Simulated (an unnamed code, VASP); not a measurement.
# Two plane-wave programs on MoH5

INCAR

```
SYSTEM = MoH5
  ALGO = Normal
  EDIFF = 1E-6
  EDIFFG = -0.04
  ENCUT = 600
  GGA = PE
  IBRION = 2
  ISIF = 3
  ISMEAR = 0
  LASPH = .TRUE.
  LCHARG = .FALSE.
  LREAL = .FALSE.
  LWAVE = .FALSE.
  NELM = 100
  NSW = 90
  PREC = Accurate
  SIGMA = 0.1
```

Contents of KPOINTS:

```
k-points
0
G
  6 6 4
  0 0 0
```

POSCAR

```
MoH5
1.0
    3.4225377400      0.0000000000      0.0000000000
   -1.7112688700      2.9640046300      0.0000000000
    0.0000000000      0.0000000000      5.7326012100
H Mo
5 1
Direct
    0.3333333300      0.6666666700      0.5000000000
    0.6666666700      0.3333333300      0.5000000000
    0.0000000000      0.0000000000      0.3381526800
    0.0000000000      0.0000000000      0.6618473200
    0.0000000000      0.0000000000      0.5000000000
    0.0000000000      0.0000000000      0.0000000000
```

Input for the unnamed code:

```yaml
crystal:
  lattice:
    - [3.42253774, 0.0, 0.0]
    - [-1.71126887, 2.96400463, 0.0]
    - [0.0, 0.0, 5.73260121]
  atoms:
    - { symbol: H, position: [0.33333333, 0.66666667, 0.5] }
    - { symbol: H, position: [0.66666667, 0.33333333, 0.5] }
    - { symbol: H, position: [0.0, 0.0, 0.33815268] }
    - { symbol: H, position: [0.0, 0.0, 0.66184732] }
    - { symbol: H, position: [0.0, 0.0, 0.5] }
    - { symbol: Mo, position: [0.0, 0.0, 0.0] }
basis:
  ecutwfc: 420
kpoints:
  mp_grid: { grid: [6, 6, 4] }
hamiltonian:
  xc: pbe
scf:
  occupations: { method: gaussian, width: 0.1 }
  lower_state_search: "off"
output:
  forces: true
  stress: true
  eigenvalues: true
relax:
  adjacent_minimum: "off"
  f_tol: 0.04
  max_steps: 70
  cell: { stress_tol: 0.4 }
```

Alike in both runs: task relaxation of cell and atoms; functional PBE; k mesh 6 × 6 × 4; occupations gaussian, width 0.1 eV; no spin polarisation.

|  | VASP | unnamed code |
| --- | --- | --- |
| version | VASP 6.6.1 | unnamed code |
| potentials or method | VASP PAW PBE potentials, release 64 (H, Mo_sv) | scalar-relativistic, plane waves, PAW |
| plane-wave cutoff (eV) | 600 | 420 |
| valence electrons in the cell | 19 | 19 |

The unnamed code gave:

| Property | Result |
| --- | --- |
| gap on the k mesh at the Fermi level, each at its own relaxed structure (eV) | none |
| relaxed volume (Å³/atom) | 6.36 |
| relaxed cell length with the largest relative difference (Å) | 6.588 |
| energy change over the relaxation (meV/atom) | -552 |

What did VASP give for the same quantities?

gap on the k mesh at the Fermi level, each at its own relaxed structure (eV): none; relaxed volume (Å³/atom): 6.36; relaxed cell length with the largest relative difference (Å): 6.565; energy change over the relaxation (meV/atom): -549.

A gap of «none» marks a metal or a gap that the smearing closes.

Caveats: the volume moved by over 15 % (VASP); the bands computed are all filled at some k points, so no gap is given.

Cost of the runs:

- unnamed code: 32 s of wall time on 1 thread of an Intel Xeon at 2.5 GHz (Skylake/Cascade Lake), started by `dft run input.yaml --threads 1 --pin off --max-ram 2560MiB --backend cpu --events-out ev --progress --plain --runs-dir out`.

Each time is that of a single run on a host shared with other jobs, which can slow it. The unnamed code's time covers its whole relaxation, of 12 steps. The unnamed code was a development build.
